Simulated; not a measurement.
Below is a relaxed structure of In2GaAs3. The cell was found from a structure generator's guess, not taken from experiment.

Method: DFT PBE, scalar-relativistic, plane waves, PAW. Cutoff 420 eV, Γ-centred mesh, Gaussian smearing, no spin polarisation.

```yaml
crystal:
  lattice:
    - [4.26127, 0.00000, 0.00000]
    - [-2.13063, 3.69036, 0.00000]
    - [0.00000, 0.00000, 21.09332]
  atoms:
    - { symbol: In, position: [0.33333, 0.66667, 0.33080] }
    - { symbol: In, position: [0.33333, 0.66667, 0.00303] }
    - { symbol: In, position: [0.66667, 0.33333, 0.50303] }
    - { symbol: In, position: [0.66667, 0.33333, 0.83080] }
    - { symbol: Ga, position: [0.33333, 0.66667, 0.66685] }
    - { symbol: Ga, position: [0.66667, 0.33333, 0.16685] }
    - { symbol: As, position: [0.33333, 0.66667, 0.13045] }
    - { symbol: As, position: [0.33333, 0.66667, 0.45747] }
    - { symbol: As, position: [0.33333, 0.66667, 0.78540] }
    - { symbol: As, position: [0.66667, 0.33333, 0.28540] }
    - { symbol: As, position: [0.66667, 0.33333, 0.63045] }
    - { symbol: As, position: [0.66667, 0.33333, 0.95747] }
```

The zero of energy is the elements' standard structures at the same level; no fitted shifts are applied.

Q: What space group does it have?

A: P6_3mc (No. 186), with In and Ga ordered on wurtzite sites. Conventional cell: a = 4.261 Å, c = 21.093 Å. In on its first site has 4 As at 2.64–2.67 Å; In on its second site is surrounded by 4 As at 2.64–2.69 Å; Ga is surrounded by 4 As at 2.50–2.58 Å; As on its first site is surrounded by 3 Ga at 2.58 Å and 1 In at 2.69 Å; 2 more sites not described.

Q: What is its formation energy per atom?

A: −0.24 eV/atom. Whether it is stable depends on the other phases of the system, which aren't compared here.

Q: Is it a metal?

A: There is no gap on the 12×12×2 mesh, but valence and conduction bands meet within 0.015 eV, so at this level it has a zero gap rather than a metal's Fermi surface.

The last run used a 12×12×2 mesh (in the run's order of axes) for its 12-atom cell and Gaussian smearing of 0.10 eV. The zero gap may come from the functional, which often closes small gaps. The reference form of As is held partly by dispersion forces, which this level lacks. A structure relaxed within its symmetry needn't be a true minimum.

Wall-clock times with 12 atoms in the input, where recorded: PBE single point, 26 s; PBE cell relaxation (2 runs), 2.8 to 17 min each. They ran on one thread of AMD EPYC (Zen 3). Launch command: `dft run input.yaml --threads 1 --pin off --max-ram 2560MiB --backend cpu --events-out ev --progress --plain --runs-dir out`. This isn't a like-for-like benchmark. The hosts were shared, so the times are rough. The program was a development build.
